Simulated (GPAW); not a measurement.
**CrF2 in GPAW: the effect of functional**

The system is CrF2.

```
Cr F
1.0
     3.03648    0.00000    0.00000
    -1.51824    2.62967    0.00000
     0.00000    0.00000    4.89848
Cr F
1 2
Cartesian
  0.0000 0.0000 0.0000
  0.0000 1.7531 1.2344
  1.5182 0.8766 3.6641
```

Measurements of this composition are mostly on another form, of space group No. 14.

Alike in all runs:

| Item | Value |
| --- | --- |
| Program | GPAW 26.7.0 |
| Task | band structure |
| Cutoff | 800 eV |
| Basis | pw |
| k mesh | 7 × 7 × 5 |
| Occupations | fermi-dirac, width 0.05 eV |
| Spin | collinear spin, ferromagnetic start |
| Starting moments | [3.0, 0.0, 0.0] μB |

Task: One run gave: pressure 3.4 GPa; largest force 0.88 eV/Å. Which functional did it use?
A. RPBE
B. PBEsol
C. LDA
D. revPBE
E. PBE

Result: D.

| functional | potentials or basis | pressure (GPa) | largest force (eV/Å) |
| --- | --- | --- | --- |
| LDA | the program's PAW data sets (release 1.2.1) made for this functional | -9.8 | 1.57 |
| PBE | GPAW PAW data sets (gpaw-data 1.2.1) | -0.2 | 1.04 |
| PBEsol | PAW data sets generated in the run's folder for this functional | -4.1 | 1.24 |
| RPBE | the program's PAW data sets (release 1.2.1) made for this functional | 4.3 | 0.83 |
| revPBE | the program's PAW data sets (release 1.2.1) made for this functional | 3.4 | 0.88 |

Caveats: a cell with one magnetic atom can't hold antiferromagnetic order, which such compounds often take; forces of over 1 eV/Å show positions far from the minimum, so gaps and moduli don't describe the material at rest (some runs).

Wall-clock times with 3 atoms in the input: LDA band structure, 53 s; revPBE band structure, 56 s; RPBE band structure, 56 s; PBE band structure, 59 s; PBEsol band structure, 60 s. They ran on one thread of Intel Xeon 6975P-C (Granite Rapids). Each time covers all that its run computed. The hosts were shared, so the times are rough.
